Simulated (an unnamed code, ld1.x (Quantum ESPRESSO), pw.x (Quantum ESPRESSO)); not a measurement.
# Gd (Z = 64): does the ultrasoft potential hold in the solid?

Gd (Z = 64), ultrasoft, made with ld1.x (Quantum ESPRESSO) 7.5 (PBEsol, scalar-relativistic). Core [Kr] 4d10, reference 4f7 5s2 5p6 5d1 6s2 6p0. Waves: 5s (bound): rcut 1.70, rcutus 1.85 bohr; 6s (bound): rcut 1.70, rcutus 1.85 bohr; 5p (bound): rcut 2.05, rcutus 2.50 bohr; 6p (bound, empty): rcut 2.05, rcutus 2.50 bohr; 5d (bound): rcut 2.70, rcutus 3.15 bohr; 5d channel at 0.5 Ry: rcut 2.70, rcutus 3.15 bohr; 4f (bound): rcut 1.30, rcutus 1.65 bohr; 4f channel at 3.05 Ry: rcut 1.30, rcutus 1.65 bohr. Local part: all-electron potential smoothed inside 2.50 bohr (lloc = -2). Core correction: Bessel-smoothed model core, default radius (core density twice the valence density). Augmentation charge: PSQ, radius 1.00 bohr.

Atomic tests: cutoffs needed: 50 Ry and 90 Ry (the cutoffs (Ry, on a coarse ladder) from which the occupation-weighted sum of valence levels, in a spherical-Bessel basis at the reference potential, stays within 10 and 1 mRy of its value at 400 Ry); ghost test: no extra level below or beside the all-electron valence levels (s, p, d, f tested) (spherical-Bessel basis up to 400 Ry, 20 bohr box); configuration tests: test run stopped at test 4 of 7 (negative rho).

Crystal test: diamond Gd in pw.x 7.5, no spin, 9³ k-points, Fermi–Dirac smearing 0.01 Ry, cutoffs 110/900 Ry. The reference is all-electron LAPW (unnamed code) with the same functional, mesh and smearing; V0 and B0 come from Birch–Murnaghan fits to the pressures at five volumes. Errors are pseudo minus all-electron; Δ is the rms difference of the E(V) curves that follow from these fits, minima aligned, over ±6 % about the mean V0. Mesh and smearing are coarse, so the numbers serve the comparison and aren't converged zero-temperature values; the lattice is a test structure that the element need not adopt. Spin polarisation and strong correlation are left out, which matters for this element.

All-electron: a0 = 5.428 Å (V0 = 19.99 Å³/atom), B0 = 108.7 GPa.

How far does the potential miss the all-electron equation of state?

mean pressure error (GPa): +11.51. The pressure does not cross zero within the volumes sampled, so no fit is given. The largest radius (3.15 bohr) exceeds half the bond length (2.22 bohr), so the spheres overlap, which is one possible source of error among others. This is a poor potential for the solid. Atomic configuration tests: test run stopped at test 4 of 7 (negative rho).

| V (Å³/atom) | P all-electron (GPa) | P pseudo (GPa) |
| --- | --- | --- |
| 18.990 | 6.47 | 21.81 |
| 19.489 | 2.95 | 16.09 |
| 19.989 | -0.01 | 11.22 |
| 20.489 | -2.51 | 7.14 |
| 20.988 | -4.60 | 3.61 |

At the middle volume, how do free energy and pressure move when the wave cutoff is lowered (ecutrho held at 900 Ry)?

```tsv
cutoff (Ry)	shift of F (meV/atom)	shift of P (GPa)
50	+138.3	-6.37
66	+65.7	-1.60
88	+5.0	+0.14
```

Input at the middle volume:

```
&control
  calculation='scf', prefix='x', pseudo_dir='./', outdir='./tmp', tstress=.true., disk_io='low'
/
&system
  ibrav=0, nat=2, ntyp=1, ecutwfc=110, ecutrho=900, nbnd=28,
  occupations='smearing', smearing='fd', degauss=0.01
/
&electrons
  conv_thr=1e-09, mixing_beta=0.4, electron_maxstep=70
/
ATOMIC_SPECIES
Gd 1.0 Gd.UPF
CELL_PARAMETERS angstrom
  0.00000000 2.71391988 2.71391988
  2.71391988 0.00000000 2.71391988
  2.71391988 2.71391988 0.00000000
ATOMIC_POSITIONS crystal
Gd 0.0000 0.0000 0.0000
Gd 0.2500 0.2500 0.2500
K_POINTS automatic
9 9 9 0 0 0
```

```bash
pw.x < Gd.scf.in > Gd.scf.out
```

Lines of the output:

```
Message from routine setup:
     using ibrav=0 with symmetry is DISCOURAGED, use correct ibrav instead
     lattice parameter (alat)  =       7.2529  a.u.
     unit-cell volume          =     269.7849 (a.u.)^3
     number of electrons       =        36.00
     number of Kohn-Sham states=           28
     kinetic-energy cutoff     =     110.0000  Ry
     charge density cutoff     =     900.0000  Ry
     scf convergence threshold =      1.0E-09
     Exchange-correlation= PBESOL
     number of k points=    35  Fermi-Dirac smearing, width (Ry)=  0.0100
     iteration #  1     ecut=   110.00 Ry     beta= 0.40
     total energy              =    -638.80307338 Ry
     estimated scf accuracy    <       0.90924184 Ry
     iteration #  2     ecut=   110.00 Ry     beta= 0.40
     total energy              =    -638.73618656 Ry
     estimated scf accuracy    <       6.70850456 Ry
     iteration #  3     ecut=   110.00 Ry     beta= 0.40
     total energy              =    -639.23773330 Ry
     estimated scf accuracy    <       0.06983028 Ry
     iteration #  4     ecut=   110.00 Ry     beta= 0.40
     total energy              =    -639.25681856 Ry
     estimated scf accuracy    <       0.08713726 Ry
     iteration #  5     ecut=   110.00 Ry     beta= 0.40
     total energy              =    -639.26636023 Ry
     estimated scf accuracy    <       0.00189659 Ry
     iteration #  6     ecut=   110.00 Ry     beta= 0.40
     total energy              =    -639.26734162 Ry
     estimated scf accuracy    <       0.00013409 Ry
     iteration #  7     ecut=   110.00 Ry     beta= 0.40
     total energy              =    -639.26737748 Ry
     estimated scf accuracy    <       0.00003418 Ry
     iteration #  8     ecut=   110.00 Ry     beta= 0.40
     total energy              =    -639.26738149 Ry
     estimated scf accuracy    <       0.00000020 Ry
     iteration #  9     ecut=   110.00 Ry     beta= 0.40
     c_bands:  1 eigenvalues not converged
     total energy              =    -639.26738233 Ry
     estimated scf accuracy    <       0.00000081 Ry
     iteration # 10     ecut=   110.00 Ry     beta= 0.40
     total energy              =    -639.26738236 Ry
     estimated scf accuracy    <       0.00000005 Ry
     iteration # 11     ecut=   110.00 Ry     beta= 0.40
     total energy              =    -639.26738236 Ry
     estimated scf accuracy    <          1.9E-09 Ry
     iteration # 12     ecut=   110.00 Ry     beta= 0.40
     the Fermi energy is    19.0786 ev
!    total energy              =    -639.26738237 Ry
     estimated scf accuracy    <          3.8E-11 Ry
     smearing contrib. (-TS)   =      -0.06688923 Ry
     The total energy is F=E-TS. E is the sum of the following terms:
     one-electron contribution =    -168.44521932 Ry
     hartree contribution      =     136.54964807 Ry
     xc contribution           =    -266.99092272 Ry
     ewald contribution        =    -340.31399916 Ry
     convergence has been achieved in  12 iterations
          total   stress  (Ry/bohr**3)                   (kbar)     P=      112.24
```

The run at the middle volume (35 k-points, 12 iterations) took about 3.9 min on one core of a shared host (Neoverse-V1, 32 threads, 247 GiB, load 45).
